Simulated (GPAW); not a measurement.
# TaN (F-43m) in GPAW: convergence with k mesh

Aim: find how far k mesh must go before the results for TaN settle, at r2SCAN. This setting moves, with any that are tied to it; all else stays.

All numbers are computed with GPAW 26.7.0; they aren't measurements. Logs are shortened: lines on timing, memory, paths and dates and some standing lists are left out, and cuts for length are marked. The log counts tension as positive stress, the text compression.

**1. The structure**

It takes space group F-43m (No. 216, cubic). The conventional cell has a = 4.982 Å, b = 4.982 Å, c = 4.982 Å, α = 90.00°, β = 90.00°, γ = 90.00°. Ta (site symmetry -43m) has 4 N at 2.16 Å as nearest neighbours. N (site symmetry -43m) is surrounded by 4 Ta at 2.16 Å.

The cell comes from a database or a generator and needn't be the stable form of this composition.

**2. With k mesh 2 × 2 × 2**

run.py reads:

```python
from ase import Atoms
from ase.dft.bandgap import bandgap
from ase.io import write
from ase.units import GPa
from gpaw import GPAW, PW

atoms = Atoms(['Ta', 'N'],
              cell=[[0.0, 2.49114377, 2.49114377],
                    [2.49114377, 0.0, 2.49114377],
                    [2.49114377, 2.49114377, 0.0]],
              scaled_positions=[[0.0, 0.0, 0.0],
                                [0.25, 0.25, 0.25]],
              pbc=True)

calc = GPAW(mode=PW(800),
            xc='MGGA_X_R2SCAN+MGGA_C_R2SCAN',
            kpts={'size': (2, 2, 2), 'gamma': True},
            occupations={'name': 'fermi-dirac', 'width': 0.05},
            nbands=19,
            convergence={'density': 1e-05, 'energy': 1e-05},
            maxiter=100,
            txt='gpaw.txt')
atoms.calc = calc
energy = atoms.get_potential_energy()
forces = atoms.get_forces()
stress = atoms.get_stress()
calc.write('gs.gpw')
write('result.traj', atoms)
print(f'Energy: {energy:.6f} eV')
print('Forces (eV/A):')
print(forces.round(4))
print('Stress (GPa):', (stress / GPa).round(3))
print('Fermi level:', round(calc.get_fermi_level(), 4), 'eV')
print(f'Gap: {bandgap(calc)[0]:.4f} eV, direct: {bandgap(calc, direct=True)[0]:.4f} eV')
```

Potentials or basis: GPAW PAW data sets (gpaw-data 1.2.1), pw.

Command:

```bash
OMP_NUM_THREADS=1 python run.py
```

gpaw.txt:

```text
__  _  _
 | _ |_)|_||  |
 |__||  | ||/\| - 26.7.0

Input parameters:
  mode=PW(ecut=800.0),
  convergence={'density': 1e-05, 'energy': 1e-05},
  kpts=MonkhorstPack(size=(2, 2, 2), gamma=True),
  maxiter=100,
  nbands=19,
  occupations=Occupations(name='fermi-dirac', width=0.05),
  xc=XC(name='MGGA_X_R2SCAN+MGGA_C_R2SCAN')

Diagonalizing LCAO Hamiltonian
Converting LCAO to pw mode

           N

       Ta

Atoms  # Å, Bohr magnetons
|   | symbol |        x |        y |        z |    initial magnetic moments |
|---|--------|----------|----------|----------|-----------------------------|
| 0 |     Ta | 0.000000 | 0.000000 | 0.000000 | ( 0.0000,  0.0000,  0.0000) |
| 1 |      N | 1.245572 | 1.245572 | 1.245572 | ( 0.0000,  0.0000,  0.0000) |

Unit cell  # Å
| periodic |        x |        y |        z |  lengths |    angles |
|----------|----------|----------|----------|----------|-----------|
|      yes | 0.000000 | 2.491144 | 2.491144 | 3.523009 | 60.000000 |
|      yes | 2.491144 | 0.000000 | 2.491144 | 3.523009 | 60.000000 |
|      yes | 2.491144 | 2.491144 | 0.000000 | 3.523009 | 60.000000 |

Number of symmetries: 24
Symmetry operations  # r_c * U_cc + t_c -> r_c
|    | kind |            matrix            |
|----|------|------------------------------|
|  0 |  E   |  1, 0, 0,  0, 1, 0,  0, 0, 1 |
|  1 |  σ   |  1, 0, 0,  0, 0, 1,  0, 1, 0 |
|  2 |  σ   |  1, 0,-1,  0, 1,-1,  0, 0,-1 |
|  3 |  C3  |  1, 0,-1,  0, 0,-1,  0, 1,-1 |
|  4 |  C3  |  1,-1, 0,  0,-1, 1,  0,-1, 0 |
|  5 |  σ   |  1,-1, 0,  0,-1, 0,  0,-1, 1 |
|  6 |  σ   |  0, 1, 0,  1, 0, 0,  0, 0, 1 |
|  7 |  C3  |  0, 1, 0,  0, 0, 1,  1, 0, 0 |
|  8 |  C2  |  0, 1,-1,  1, 0,-1,  0, 0,-1 |
|  9 |  S4  |  0, 1,-1,  0, 0,-1,  1, 0,-1 |
| 10 |  C3  |  0, 0, 1,  1, 0, 0,  0, 1, 0 |
| 11 |  σ   |  0, 0, 1,  0, 1, 0,  1, 0, 0 |
| 12 |  S4  |  0, 0,-1,  1, 0,-1,  0, 1,-1 |
| 13 |  C3  |  0, 0,-1,  0, 1,-1,  1, 0,-1 |
| 14 |  S4  |  0,-1, 1,  1,-1, 0,  0,-1, 0 |
| 15 |  C2  |  0,-1, 1,  0,-1, 0,  1,-1, 0 |
| 16 |  C3  |  0,-1, 0,  1,-1, 0,  0,-1, 1 |
| 17 |  S4  |  0,-1, 0,  0,-1, 1,  1,-1, 0 |
| 18 |  S4  | -1, 1, 0, -1, 0, 1, -1, 0, 0 |
| 19 |  C3  | -1, 1, 0, -1, 0, 0, -1, 0, 1 |
| 20 |  C3  | -1, 0, 1, -1, 1, 0, -1, 0, 0 |
| 21 |  S4  | -1, 0, 1, -1, 0, 0, -1, 1, 0 |
| 22 |  σ   | -1, 0, 0, -1, 1, 0, -1, 0, 1 |
| 23 |  C2  | -1, 0, 0, -1, 0, 1, -1, 1, 0 |

BZ-sampling:
  Number of BZ points: 8
  Number of IBZ points: 3

  Monkhorst-Pack size: [2, 2, 2]
  Monkhorst-Pack shift: [0.25, 0.25, 0.25]

K-points  # in reciprocal-cell coordinates
|   |                                coordinates |     weight |
|---|--------------------------------------------|------------|
| 0 | (  0.00000000,   0.00000000,   0.00000000) | 0.12500000 |
| 1 | (  0.50000000,   0.50000000,   0.00000000) | 0.37500000 |
| 2 | (  0.50000000,   0.50000000,   0.50000000) | 0.50000000 |

Plane wave coefficients: 1639
Cutoff: 800.0 eV

Spin-components: 1 (collinear spins)
Bands:           19
Projectors:      11
Spin-degeneracy: 2
Datatype:        complex128

Parallelization:
  kpt:    1
  domain: 1
  band:   1

Density:
  Valence electrons: 18.0
  Components: 1
  Grid points: [24 24 24]
  Charge: 0.0  # |e|

Potential:
  Grid points: [24 24 24]

species:
  Ta:
    name:    Tantalum
    Z:       73.0
    valence: 13
    core:    60
    charge:  0.0  # [|e|]
    compensation charges:
      type: gauss
      rc: 0.42  # [Å]
      lmax: 2
    cutoffs:
      filter: 2.36  # [Å]
      core: 3.45  # [Å]
    projectors
    | kind |    occ | energy [eV] | rcut [Å] |
    |------|--------|-------------|----------|
    |   5s |  2.000 |     -72.790 |    1.365 |
    |   6s |  2.000 |      -5.429 |    1.365 |
    |   5p |  6.000 |     -39.427 |    1.349 |
    |   6p |  0.000 |      -1.396 |    1.349 |
    |   5d |  3.000 |      -3.603 |    1.307 |
    |    d |        |      23.609 |    1.307 |

    Using partial waves for Ta as LCAO basis

  N:
    name:    Nitrogen
    Z:       7.0
    valence: 5
    core:    2
    charge:  0.0  # [|e|]
    compensation charges:
      type: gauss
      rc: 0.18  # [Å]
      lmax: 2
    cutoffs:
      filter: 1.11  # [Å]
      core: 0.96  # [Å]
    projectors
    | kind |    occ | energy [eV] | rcut [Å] |
    |------|--------|-------------|----------|
    |   2s |  2.000 |     -18.583 |    0.603 |
    |   2p |  3.000 |      -7.089 |    0.529 |
    |    s |        |       8.629 |    0.603 |
    |    p |        |      20.123 |    0.529 |
    |    d |        |       0.000 |    0.577 |

    Using partial waves for N as LCAO basis

Reference energy: -425654.162905  # eV

eigensolver:
  PPCG
  Converge bands: occupied
  niter=2

density mixing:
  MSR1-Mixer
  Pratt-step length: 0.05
  Maximum mixing coefficient: 0.75
  Old densities: 10
  SVD Regularization: 0.005
  Good broyden scale: 1.0
  Trust region scale: 1.0
  Backstep threshold: 4.0
  History deletion threshold: 6.0
  Fourier metric: weight=20.0, sigma=0.015

occupation numbers:
  Fermi-Dirac:
    width: 0.0500  # eV

poisson solver:
  ecut: 6400.0  # eV

xc functional:
  name: MGGA_X_R2SCAN+MGGA_C_R2SCAN with 2 nearest neighbor stencil

convergence criteria:
- Maximum integral of absolute [dens]ity change: 1e-05 electrons / valence electron
- Maximum [total energy] change in last 3 cyles: 1e-05 eV / valence electron
- Maximum integral of absolute [eigenst]ate change: 4e-08 eV^2 / valence electron
maximum number of iterations: 100

SCF iterations
|iter     | |      energy | eigst |  dens |
|---------|-|-------------|-------|-------|
|iter:   1| |  -39.265845 | +0.03 |       |
|iter:   2| |  -33.937404 | -1.47 | -0.81 |
|iter:   3| |  -32.553219 | -1.14 | -0.86 |
|iter:   4| |  -32.680096 | -2.19 | -1.45 |
|iter:   5| |  -32.707382 | -2.42 | -1.64 |
|iter:   6| |  -32.707075 | -4.21 | -2.41 |
|iter:   7| |  -32.707345 | -5.25 | -2.91 |
|iter:   8| |  -32.707469 | -6.04 | -3.44 |
|iter:   9| |  -32.707499c| -7.03 | -4.08 |
|iter:  10| |  -32.707507c| -8.39c| -4.78 |
|iter:  11| |  -32.707508c| -9.20c| -5.77c|

Converged in 11 steps
Energy contributions relative to reference atoms: (reference = -425654.162905)

Energy contributions:
  Kinetic:           7.762436
  Coulomb:         -11.212627
  Zero:             -0.131101
  External:          0.000000
  Xc:              -29.118878
  Entropy:          -0.014676
  Spinorbit:         0.000000
  ----------------------------
  Free energy:     -32.714846
  Extrapolated:    -32.707508

dipole moment: (-18.992402, -18.992402, -18.992402)  # |e|*Ang

Fermi level: 10.051
Eigenvalues  # (at kpt = [0.000, 0.000, 0.000])
| band index |      eig [eV] | occ [0-2] |
|------------|---------------|-----------|
|          0 |       -62.036 |     2.000 |
|          1 |       -27.861 |     2.000 |
|          2 |       -27.861 |     2.000 |
|          3 |       -27.861 |     2.000 |
|          4 |        -7.688 |     2.000 |
|          5 |         3.377 |     2.000 |
[... 9 lines left out ...]
|         15 |        22.388 |     0.000 |
|         16 |        22.388 |     0.000 |
|        ... |               |           |
|         18 |        29.183 |     0.000 |

Gap: 0.288 eV
Transition (v -> c):
  (s=0, k=2, n=8, [0.50, 0.50, 0.50]) -> (s=0, k=0, n=9, [0.00, 0.00, 0.00])
Direct/indirect transitions are different
Direct gap: 0.803 eV
Transition at: (s=0, k=2, n=8, [0.50, 0.50, 0.50])

Forces  # eV/Ang
|        x |        y |        z |
|----------|----------|----------|
| -0.00000 | -0.00000 | -0.00000 |  # Ta   0
|  0.00000 |  0.00000 |  0.00000 |  # N    1

Stress tensor  # eV/Ang^3
|         x |         y |         z |
|-----------|-----------|-----------|
|  0.103839 |  0.000000 | -0.000000 |
|  0.000000 |  0.103839 | -0.000000 |
| -0.000000 | -0.000000 |  0.103839 |

# Writing to gs.gpw (mode='')
```

Wall time 11 s (1 thread of Arm Neoverse V1, shared host); peak memory 0.27 GiB.

Results:

| Item | Value |
| --- | --- |
| Free energy | -32.7148 eV |
| Pressure | -16.6 GPa |
| Band gap on the k mesh | 0.29 eV, indirect (least direct gap 0.80 eV) |

**3. With k mesh 3 × 3 × 3**

Changes to run.py since step 2:

```diff
@@ -16,3 +16,3 @@
             xc='MGGA_X_R2SCAN+MGGA_C_R2SCAN',
-            kpts={'size': (2, 2, 2), 'gamma': True},
+            kpts={'size': (3, 3, 3), 'gamma': True},
             occupations={'name': 'fermi-dirac', 'width': 0.05},
```

Potentials or basis: GPAW PAW data sets (gpaw-data 1.2.1), pw.

Command:

```bash
OMP_NUM_THREADS=1 python run.py
```

Run time: 13 s. Hardware: 1 thread of Arm Neoverse V1, shared host; peak memory 0.27 GiB.

What came out:

```
Free energy            : -33.7042 eV
Pressure               : -29.1 GPa
Band gap on the k mesh : none (metal or under the smearing width)
```

**4. With k mesh 4 × 4 × 4**

Changes to run.py since step 3:

```diff
@@ -16,3 +16,3 @@
             xc='MGGA_X_R2SCAN+MGGA_C_R2SCAN',
-            kpts={'size': (3, 3, 3), 'gamma': True},
+            kpts={'size': (4, 4, 4), 'gamma': True},
             occupations={'name': 'fermi-dirac', 'width': 0.05},
```

Command:

```bash
OMP_NUM_THREADS=1 python run.py
```

Run time: 20 s. Hardware: 1 thread of Arm Neoverse V1, shared host; peak memory 0.28 GiB.

Results:

```
Free energy            : -33.5285 eV
Pressure               : -29.1 GPa
Band gap on the k mesh : none (metal or under the smearing width)
```

**5. With k mesh 5 × 5 × 5**

Changes to run.py since step 4:

```diff
@@ -16,3 +16,3 @@
             xc='MGGA_X_R2SCAN+MGGA_C_R2SCAN',
-            kpts={'size': (4, 4, 4), 'gamma': True},
+            kpts={'size': (5, 5, 5), 'gamma': True},
             occupations={'name': 'fermi-dirac', 'width': 0.05},
```

Command:

```bash
OMP_NUM_THREADS=1 python run.py
```

Run time: 24 s. Hardware: 1 thread of Arm Neoverse V1, shared host; peak memory 0.28 GiB.

It converged, with:

* Free energy: -33.6341 eV
* Pressure: -29.9 GPa
* Band gap on the k mesh: none (metal or under the smearing width)

**6. With k mesh 6 × 6 × 6**

Changes to run.py since step 5:

```diff
@@ -16,3 +16,3 @@
             xc='MGGA_X_R2SCAN+MGGA_C_R2SCAN',
-            kpts={'size': (5, 5, 5), 'gamma': True},
+            kpts={'size': (6, 6, 6), 'gamma': True},
             occupations={'name': 'fermi-dirac', 'width': 0.05},
```

Potentials or basis: GPAW PAW data sets (gpaw-data 1.2.1), pw.

Command:

```bash
OMP_NUM_THREADS=1 python run.py
```

Run time: 35 s. Hardware: 1 thread of Arm Neoverse V1, shared host; peak memory 0.28 GiB.

It converged, with:

```
Free energy            : -33.5471 eV
Pressure               : -29.0 GPa
Band gap on the k mesh : none (metal or under the smearing width)
```

**7. With k mesh 7 × 7 × 7**

Changes to run.py since step 6:

```diff
@@ -16,3 +16,3 @@
             xc='MGGA_X_R2SCAN+MGGA_C_R2SCAN',
-            kpts={'size': (6, 6, 6), 'gamma': True},
+            kpts={'size': (7, 7, 7), 'gamma': True},
             occupations={'name': 'fermi-dirac', 'width': 0.05},
```

Command:

```bash
OMP_NUM_THREADS=1 python run.py
```

Run time: 45 s. Hardware: 1 thread of Arm Neoverse V1, shared host; peak memory 0.28 GiB.

It converged, with:

| Item | Value |
| --- | --- |
| Free energy | -33.5965 eV |
| Pressure | -29.5 GPa |
| Band gap on the k mesh | none (metal or under the smearing width) |

**8. With k mesh 8 × 8 × 8**

Changes to run.py since step 7:

```diff
@@ -16,3 +16,3 @@
             xc='MGGA_X_R2SCAN+MGGA_C_R2SCAN',
-            kpts={'size': (7, 7, 7), 'gamma': True},
+            kpts={'size': (8, 8, 8), 'gamma': True},
             occupations={'name': 'fermi-dirac', 'width': 0.05},
```

Command:

```bash
OMP_NUM_THREADS=1 python run.py
```

Wall time 63 s (1 thread of Arm Neoverse V1, shared host); peak memory 0.29 GiB.

It converged, with:

```
Free energy            : -33.5838 eV
Pressure               : -29.5 GPa
Band gap on the k mesh : none (metal or under the smearing width)
```

**9. With k mesh 10 × 10 × 10**

Changes to run.py since step 8:

```diff
@@ -16,3 +16,3 @@
             xc='MGGA_X_R2SCAN+MGGA_C_R2SCAN',
-            kpts={'size': (8, 8, 8), 'gamma': True},
+            kpts={'size': (10, 10, 10), 'gamma': True},
             occupations={'name': 'fermi-dirac', 'width': 0.05},
```

Potentials or basis: GPAW PAW data sets (gpaw-data 1.2.1), pw.

Command:

```bash
OMP_NUM_THREADS=1 python run.py
```

It took 1.7 min on 1 thread of Arm Neoverse V1, shared host; peak memory 0.3 GiB.

Results (log left out):

```
Free energy            : -33.5815 eV
Pressure               : -29.5 GPa
Band gap on the k mesh : none (metal or under the smearing width)
```

**10. With k mesh 12 × 12 × 12**

Changes to run.py since step 9:

```diff
@@ -16,3 +16,3 @@
             xc='MGGA_X_R2SCAN+MGGA_C_R2SCAN',
-            kpts={'size': (10, 10, 10), 'gamma': True},
+            kpts={'size': (12, 12, 12), 'gamma': True},
             occupations={'name': 'fermi-dirac', 'width': 0.05},
```

Command:

```bash
OMP_NUM_THREADS=1 python run.py
```

It took 2.6 min on 1 thread of Arm Neoverse V1, shared host; peak memory 0.32 GiB.

It converged, with:

- Free energy: -33.5834 eV
- Pressure: -29.4 GPa
- Band gap on the k mesh: none (metal or under the smearing width)

**11. The series at a glance**

| k mesh | energy less the tightest run, at zero smearing (meV/atom) | pressure (GPa) | gap on the mesh (eV) | SCF cycles | CPU time (s) | peak memory (GiB) |
| --- | --- | --- | --- | --- | --- | --- |
| 2 × 2 × 2 | 434.34 | -16.64 | 0.288 | 11 | 11 | 0.27 |
| 3 × 3 × 3 | -48.43 | -29.06 | 0.000 | 11 | 13 | 0.27 |
| 4 × 4 × 4 | 28.56 | -29.09 | 0.000 | 10 | 20 | 0.28 |
| 5 × 5 × 5 | -25.22 | -29.87 | 0.000 | 10 | 24 | 0.28 |
| 6 × 6 × 6 | 19.13 | -29.05 | 0.000 | 10 | 35 | 0.28 |
| 7 × 7 × 7 | -7.16 | -29.47 | 0.000 | 10 | 45 | 0.28 |
| 8 × 8 × 8 | -1.21 | -29.48 | 0.000 | 10 | 63 | 0.29 |
| 10 × 10 × 10 | 0.70 | -29.50 | 0.000 | 10 | 100 | 0.3 |
| 12 × 12 × 12 | 0.00 | -29.42 | 0.000 | 10 | 150 | 0.32 |

Against the tightest run, the energy stays within 1 meV/atom from 10 × 10 × 10 on; the pressure stays within 0.1 GPa from 7 × 7 × 7 on; the gap on the mesh stays within 0.01 eV from 3 × 3 × 3 on. Meshes of other sizes hit other points, so gaps and Fermi surfaces needn't settle smoothly. The tightest run that finished is the yardstick and may itself not be fully converged.

Caveats: the pressure on the cell as given is tens of GPa; the PAW data sets were made with another functional, which shifts forces and pressure a little.
